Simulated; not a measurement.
# How the conductance of Cd/AlN/TiB2 changes with thickness, part 3 of 6

Aim: the conductance of Cd/AlN/TiB2 junctions as the barrier thickens. The lower electrode is Cd hcp(0001), the upper one TiB2 AlB2(0001); the barrier is AlN zinc blende(111) (whole bilayers). In the first transport cell, after relaxation, the nearest pair of electrode and barrier is Cd–N at 2.69 Å, at a slant, at the lower face and Ti–Al at 3.15 Å, at a slant, at the upper one. All share a net of side 3.03 Å, which strains the lower electrode by +0.0 %, the upper one by +0.0 % and the barrier by -2.6 %, against typed lattice constants near PBE's. The first steps treat the bulk electrodes alone.

PBE DFT, plane waves, PAW files (the session's first sound run).

So far. Step 4 (Relaxation): The largest force component on a free atom ends at 0.020 eV/Å. At one or more of this run's solves the program warned of density in the dipole ramp over its bound, where dipole, forces and levels can be off.

**5. Transmission over a wide range of energy**

This step: PBE DFT, plane waves, PAW files; ballistic transmission by layer matching between semi-infinite leads.

System of this step: Cd/AlN/TiB2. The cell holds 39 atoms: 11 Cd, 3 N, 3 Al, 8 Ti and 14 B. Its edges and angles: a = 3.030 Å, b = 3.030 Å, c = 76.358 Å, α = 90.0°, β = 90.0°, γ = 120.0°. Regions: left electrode, 11 atoms (11 Cd); barrier, 6 atoms (3 N and 3 Al); right electrode, 22 atoms (8 Ti and 14 B). Vacuum lies along c.

The relaxed core is set between ideal electrode layers (this cell holds 6 atomic planes between the electrodes; where that differs from the relaxed slab, whole periods were copied in or cut out without a new relaxation), which the solver continues as semi-infinite leads. A wide energy window on a coarse mesh (12×12) shows where the Fermi level lies against the barrier's bands; the projected density of states shows how far the metals' states reach in.

Contents of input.yaml:

```yaml
crystal:
  lattice:
    - [3.03, 0.0, 0.0]
    - [-1.515, 2.6240569735, 0.0]
    - [0.0, 0.0, 76.3577275556]
  atoms:
    - { symbol: Cd, position: [0.0, 0.0, 0.0916737601] }
    - { symbol: Cd, position: [0.33333333, 0.66666667, 0.1301928521] }
    - { symbol: Cd, position: [0.0, 0.0, 0.1687119441] }
    - { symbol: Cd, position: [0.33333333, 0.66666667, 0.207231036] }
    - { symbol: Cd, position: [0.0, 0.0, 0.245750128] }
    - { symbol: Cd, position: [0.33333333, 0.66666667, 0.28426922] }
    - { symbol: Cd, position: [0.0, 0.0, 0.322788312] }
    - { symbol: Cd, position: [0.33333333, 0.66666667, 0.3613074039] }
    - { symbol: Cd, position: [0.0, 0.0, 0.3998264959] }
    - { symbol: Cd, position: [0.33333333, 0.66666667, 0.4383455879] }
    - { symbol: Cd, position: [0.0, 0.0, 0.4759394428] }
    - { symbol: "N", position: [0.33333333, 0.66666667, 0.5027270323] }
    - { symbol: Al, position: [0.66666667, 0.33333333, 0.5112882666] }
    - { symbol: "N", position: [0.66666667, 0.33333333, 0.5363367214] }
    - { symbol: Al, position: [0.0, 0.0, 0.5449005447] }
    - { symbol: "N", position: [0.0, 0.0, 0.5699278784] }
    - { symbol: Al, position: [0.33333333, 0.66666667, 0.5791894791] }
    - { symbol: Ti, position: [0.66666667, 0.33333333, 0.6134870801] }
    - { symbol: B, position: [0.0, 0.0, 0.6337519403] }
    - { symbol: B, position: [0.33333333, 0.66666667, 0.6337519403] }
    - { symbol: Ti, position: [0.66666667, 0.33333333, 0.6548730402] }
    - { symbol: B, position: [0.0, 0.0, 0.6759941402] }
    - { symbol: B, position: [0.33333333, 0.66666667, 0.6759941402] }
    - { symbol: Ti, position: [0.66666667, 0.33333333, 0.6971152402] }
    - { symbol: B, position: [0.0, 0.0, 0.7182363401] }
    - { symbol: B, position: [0.33333333, 0.66666667, 0.7182363401] }
    - { symbol: Ti, position: [0.66666667, 0.33333333, 0.7393574401] }
    - { symbol: B, position: [0.0, 0.0, 0.7604785401] }
    - { symbol: B, position: [0.33333333, 0.66666667, 0.7604785401] }
    - { symbol: Ti, position: [0.66666667, 0.33333333, 0.78159964] }
    - { symbol: B, position: [0.0, 0.0, 0.80272074] }
    - { symbol: B, position: [0.33333333, 0.66666667, 0.80272074] }
    - { symbol: Ti, position: [0.66666667, 0.33333333, 0.82384184] }
    - { symbol: B, position: [0.0, 0.0, 0.84496294] }
    - { symbol: B, position: [0.33333333, 0.66666667, 0.84496294] }
    - { symbol: Ti, position: [0.66666667, 0.33333333, 0.8660840399] }
    - { symbol: B, position: [0.0, 0.0, 0.8872051399] }
    - { symbol: B, position: [0.33333333, 0.66666667, 0.8872051399] }
    - { symbol: Ti, position: [0.66666667, 0.33333333, 0.9083262399] }
kpoints:
  mp_grid: { grid: [12, 12, 1] }
scf:
  occupations: { method: fermi_dirac, width: 0.1 }
  max_iter: 150
hamiltonian:
  xc: pbe
output:
  transmission:
    kmesh: [12, 12]
    e_range: [-3, 3]
    de: 0.1
    leads: [[4, 6], [27, 30]]
  dos: { projected: true, e_range: [-6, 5], de: 0.05 }
  write_potential: true
  write_density: true
  volumetric_format: npy
  elf: true
```

Run with:

```bash
dft run input.yaml --threads 4 --pin off --max-ram 12288MiB --backend cpu --events-out ev --progress --plain --runs-dir out
```

Numbers of over 12 decimals in the logs are rounded to 6 here.

Output:

```text
[...]
Crystal: 39 atoms, lattice volume = 607.112 Å³
Basis set: ecut = 420 eV, 11715 PW (Γ)
Bands: 230, of which v1, the nominal top of the filled ones, is band 191 counted from 1 (190 counted from 0)
Symmetry: 6 space group operations
[...]
k-points: 19 of 144 (time reversal used)
[...]
SCF iter   1: F=—  HF=-115771.454445 eV  |F-HF|=—  |Δ(HF+E_count)|=         —  Δρ=1.23e-2  dr2=2.74e2  ethr=1.77e-3  ⟨swp⟩=9.5  Hψ=19588  notcnv=0  defer=23
[...]
SCF iter  10: F=-115770.753255 eV  HF=-115770.753255 eV  |F-HF|=3.16e-8  |Δ(HF+E_count)|=   1.16e-7  Δρ=1.49e-6  dr2=5.61e-8  ethr=2.62e-11  ⟨swp⟩=17.0  Hψ=16663  notcnv=0
SCF 1 converged in 10 iterations: F = -115770.753255 eV  dr2 = 5.61e-8
[...]
transmission: 120 of 1140 steps passed
transmission: 232 of 1140 steps passed
[...]
transmission: 1140 of 1140 steps passed
WARN: The output density's exchange-correlation potential varies sharply where the density is thin. Do not read a vacuum level from v_tot or v_xc, or from such a field of the output density. On a cell that repeats whose density bears no net charge and no dipole along the vacuum's axis use v_es (v_loc + v_h of the components); under efield.dipole_correction with no amplitude use v_es + v_field, which holds any externa [...]
SCF converged after 10 iterations
Free energy (F): -115770.753255 eV
[...]
Internal energy: -115770.451906 eV  (E = F + TS)
E sigma→0 (E₀):  -115770.602580 eV
Entropy (-TS):   -0.301349 eV (-7.727 meV/atom)
Fermi energy:    10.753158 eV
[...]
--- Band table (eV; the first three rows and the last of 19) ---
  k-point 0: bands = [... 187 lower, 10.1202, 10.4952, 10.5677, 10.6477, 10.6477, 10.8302, 10.8302, 10.8468, ... 35 higher]
  k-point 1: bands = [... 187 lower, 10.0266, 10.3743, 10.5724, 10.7236, 10.7874, 10.8293, 10.9937, 11.0519, ... 35 higher]
  k-point 2: bands = [... 187 lower, 10.0643, 10.1841, 10.2027, 10.2354, 10.2637, 10.5605, 10.5875, 11.2017, ... 35 higher]
  k-point 18: bands = [... 187 lower, 11.1687, 11.3056, 11.3601, 11.4337, 11.4495, 11.6442, 11.6525, 11.8053, ... 35 higher]
--- Transmission ---
  basis      : 73 plane waves across, 60 finite elements along
  points     : 19, standing for a mesh of 12 x 12
  energies   : 61 from -3.000000 to 3.000000 eV about the Fermi level, 0.100000 eV apart; the leads are filled to 0.000000 eV, and channels, transmission and decay are at 0.000000 eV
  crystal 0  : Cd2, at the sites [4, 6], period 5.8825 Å, over 29.41 Å; its Hamiltonian steps by up to 63.2 meV: too much for a lead, lay more layers or, if its atoms are ordered, name the step of that order
    offset         : up to 0.0000 Å between an atom of the period and one for which it stands
    channels       : 6.319444e-1 a spin
    conductance    : none, the energies end too early or step too widely for 300 K: set another output.transmission.e_range or a lower de, or, where they end at an eighth of basis.ecutwfc, a higher one
    slowest decay  : 0.0786 /Å at (0.3333, 0.0000)
  crystal 1  : B2Ti1, at the sites [27, 30], period 3.2255 Å, over 22.58 Å; its Hamiltonian steps by up to 16.9 meV
[...]
channels       : 3.541667e-1 a spin
[...]
slowest decay  : 0.1046 /Å at (0.2500, 0.1667)
  junction   : crystal 0 to crystal 1, 20.24 to 57.96 Å
    transmission   : 3.505587e-4 a spin
[...]
```

Wall time 3.9 min (4 threads of Arm Neoverse V2, shared host); peak memory 4.6 GiB.

The column dr2 measures how far the density is from self-consistency, as an energy; F and HF (Harris–Foulkes) agree once it is small.

Numbers from this step:

```yaml
free_energy: -115770.7533 eV
fermi_energy: 10.75 eV
level_to_which_the_leads_are_filled: 0 eV from the Fermi level
transmission_at_the_fermi_level_a_spin_zone_mean: 3.51e-4
channels_of_the_lower_lead: 0.6319
channels_of_the_upper_lead: 0.3542
potential_step_in_the_lower_lead: 63.2 meV
potential_step_in_the_upper_lead: 16.9 meV
```

One spin. Table of transmission, zone mean by energy, zero at the Fermi level:

```csv
energy (eV),"transmission, zone mean"
-3.00,0.0135
-2.80,0.00378
-2.60,0.00986
-2.40,0.00673
-2.20,0.00728
-2.00,0.0429
-1.80,0.0504
-1.60,0.0248
-1.30,0.0262
-1.10,0.0667
-1.00,0.102
-0.90,0.0888
-0.70,0.0191
-0.50,0.00403
-0.30,0.00113
-0.10,5.0e-4
0.00,3.5e-4
0.10,2.9e-4
0.30,3.8e-4
0.50,7.4e-4
0.70,0.00150
0.90,0.0252
1.10,0.0182
1.30,0.00196
1.60,9.3e-4
1.80,0.00151
2.00,0.00234
2.20,0.00885
2.40,0.00614
2.60,0.00474
2.80,0.00430
3.00,0.0120
```

One spin. The open channels, zone mean by energy, zero at the Fermi level:

```csv
energy (eV),lower lead,upper lead
-3.00,0.625,1.06
-2.70,0.715,0.764
-2.40,0.674,0.611
-2.10,0.694,0.674
-1.90,0.694,0.757
-1.60,0.715,0.812
-1.30,0.799,0.854
-1.00,0.799,0.646
-0.70,0.674,0.646
-0.40,0.507,0.215
-0.10,0.632,0.271
0.00,0.632,0.354
0.10,0.660,0.354
0.40,1.03,0.771
0.70,0.799,0.743
1.00,1.13,1.16
1.30,1.13,1.16
1.60,1.07,1.67
1.90,1.24,1.87
2.10,1.24,1.95
2.40,1.32,1.49
2.70,1.09,1.5
3.00,1.24,2.12
```

Transmission over k1 and k2. At 0.0000 eV from the Fermi level.

Ten even steps from '0' (0.00 × 1e-2) to '9' (1.03 × 1e-2):
```
000000000000
000000000000
000000000000
000004000000
000041140000
000001910000
000004114000
000000040000
000000000000
000000000000
000000000000
000000000000
```
Columns: k1 (b1) from -0.5 to 0.417; rows upwards: k2 (b2) from -0.5 to 0.417.

Open channels of the lower lead over k1 and k2. At 0.0000 eV from the Fermi level.

Ten even steps from '_' (0.00) to '@' (2.00):
```
__________________++++__
++____++++++____++++__++
++__++++++++++++__++++++
++__++++++++++++++__++__
____++++++++++++++++____
@@____++++++++++++++____
______++++++++++++++++__
++__++__++++++++++++++__
++++++++__++++++++++++__
++++__++++____++++++____
____++++________________
@@__++++++__@@__++++++__
```
Columns: k1 (b1) from -0.5 to 0.417; rows upwards: k2 (b2) from -0.5 to 0.417.

Open channels of the upper lead over k1 and k2. At 0.0000 eV from the Fermi level.

Values, 12 rows by 12 columns:
```
0.00 0.00 0.00 0.00 0.00 0.00 0.00 0.00 1.00 0.00 0.00 1.00
1.00 0.00 0.00 0.00 2.00 0.00 0.00 0.00 1.00 0.00 0.00 0.00
0.00 0.00 0.00 0.00 0.00 0.00 0.00 0.00 0.00 0.00 0.00 0.00
1.00 0.00 2.00 0.00 0.00 2.00 0.00 0.00 2.00 0.00 1.00 1.00
0.00 0.00 0.00 0.00 2.00 1.00 1.00 2.00 0.00 0.00 0.00 0.00
0.00 0.00 0.00 0.00 0.00 1.00 3.00 1.00 0.00 0.00 0.00 0.00
0.00 0.00 0.00 0.00 0.00 2.00 1.00 1.00 2.00 0.00 0.00 0.00
1.00 1.00 1.00 0.00 2.00 0.00 0.00 2.00 0.00 0.00 2.00 0.00
0.00 0.00 0.00 0.00 0.00 0.00 0.00 0.00 0.00 0.00 0.00 0.00
1.00 0.00 0.00 0.00 1.00 0.00 0.00 0.00 2.00 0.00 0.00 0.00
0.00 1.00 0.00 0.00 1.00 0.00 0.00 0.00 0.00 0.00 0.00 0.00
0.00 0.00 1.00 0.00 1.00 0.00 0.00 0.00 1.00 0.00 1.00 0.00
```
Columns: k1 (b1) from -0.5 to 0.417; rows upwards: k2 (b2) from -0.5 to 0.417.

Projected DOS an atom over height of the atomic layer and energy from the Fermi level. Layers: Cd Cd Cd Cd Cd Cd Cd Cd Cd Cd Cd N Al N Al N Al Ti B2 Ti B2 Ti B2 Ti B2 Ti B2 Ti B2 Ti B2 Ti; projections on atoms miss part of the total, and the computed bands can run out at the top of the range; a column is the mean of 2 neighbouring layers, the last of those left over.

Ten even steps from '_' (0.01 states/eV) to '@' (1.48 states/eV), each cell a mean:
```
________________##@@@@@@@@@@@@##
________________==**%%%%%%%%##++
________________==++**********++
________________====++++++++++@@
..______________++----====----%%
............____@@::--------::++
__......________--............==
________....____::__________..##
__________..____++............**
__________..__..**::..........--
..........::__..==::::::::::::==
..........==::::::--::::::------
..........**==--..::::::::::::..
..........++++==..::::::::::::..
..........--++==::============--
..........::==--..--==========--
..........::----..::----::----::
..........::::--..::::::::::::::
............::::..::::::::::::::
............::::..::::::::::::..
..__....__::::::................
....______--====................
```
Columns: height of the atomic layer (Å) from 8.47 to 68.5 (not evenly spaced); rows upwards: energy from the Fermi level (eV) from -6 to 3.15.

Valence density in the ca plane at fractional y = 1.000, with atoms of Cd and Al and N and B within 0.2 Å of it. It is the smooth field of the valence electrons, not physical close to the nuclei.

Ten steps, logarithmic in the rise over the least value, from '0' (0 e/Å³) to '9' (21 e/Å³), each cell a mean:
```
13799730000000001379973000000000000013565410
02466410000111000246641001100001110012344210
00122100001221000012210112210001221000122110
00011000012332100000000123221012221000001000
00111000002332100011100122211011221000011100
01244210001111000124421011110001111001232210
02688620000110000268862000000000100012455310
14799731000000001489973000000000000013566420
```
Columns run along c (16.0 Å, from fractional 0.38 to 0.59 of the cell), rows up along a (3.0 Å). Atoms in or near the plane, at fractional coordinates: Cd at (0.40, 0.00), Cd at (0.48, 0.00), Al at (0.54, 0.00), N at (0.57, 0.00).

Electrostatic potential energy in the ca plane at fractional y = 1.000, with atoms of Cd and Al and N and B within 0.2 Å of it. With pseudopotentials it is smooth inside the atoms' cores, unlike the true potential.

Ten even steps from '0' (-42 eV) to '9' (13 eV), each cell a mean:
```
99976876861059999999997202799997203899996103
99987667997689999999999767899998767999998767
99999889999988899988789889987789889987889889
89999999999877899987678888886688888876688888
89999999999877899987778889887788889887788889
99998778999888999998889888998899888988899888
99986766883379999999998525899998425899997426
99977886750039999999997101799996001799995002
```
Columns run along c (16.0 Å, from fractional 0.52 to 0.73 of the cell; values clipped at the 3rd and 97th percentile), rows up along a (3.0 Å). Atoms in or near the plane, at fractional coordinates: Al at (0.54, 0.00), N at (0.57, 0.00), B at (0.63, 0.00), B at (0.68, 0.00), B at (0.72, 0.00).

ELF in the ca plane at fractional y = 1.000, with atoms of Cd and Al and N and B within 0.2 Å of it. It is the smooth field of the valence electrons, not physical close to the nuclei.

Values, 5 rows by 16 columns, each cell a mean:
```
0.27 0.60 0.24 0.23 0.25 0.21 0.35 0.57 0.14 0.17 0.11 0.20 0.08 0.65 0.67 0.45
0.19 0.25 0.18 0.19 0.22 0.18 0.22 0.23 0.27 0.66 0.26 0.54 0.54 0.29 0.63 0.39
0.20 0.22 0.19 0.19 0.27 0.17 0.22 0.16 0.40 0.82 0.32 0.61 0.61 0.12 0.26 0.28
0.20 0.34 0.19 0.20 0.20 0.18 0.24 0.31 0.20 0.51 0.21 0.45 0.40 0.42 0.76 0.43
0.30 0.70 0.26 0.25 0.28 0.22 0.39 0.67 0.14 0.10 0.08 0.12 0.03 0.69 0.51 0.44
```
Columns run along c (16.0 Å, from fractional 0.38 to 0.59 of the cell), rows up along a (3.0 Å). Atoms in or near the plane, at fractional coordinates: Cd at (0.40, 0.00), Cd at (0.48, 0.00), Al at (0.54, 0.00), N at (0.57, 0.00).

At the Fermi level the transmission is 3.5e-4, as a zone mean for one spin on this coarse mesh. At the Fermi level the layers of this cell's barrier hold from 0.010 to 0.32 states an eV and atom. In the worse lead the potential repeats within 63 meV, which the program flags as too much for a lead, so G carries that doubt.

[end of part 3 of 6]

[Logs are printed without paths, hosts, clocks, repeated set-up lines and the standing remarks that a program may print on its own settings, such as how far it seeks lower states.]

[Hosts, paths, dates, database ids (printed as entryN), source tags and the programs' standing remarks are cut or masked in the printed files.]
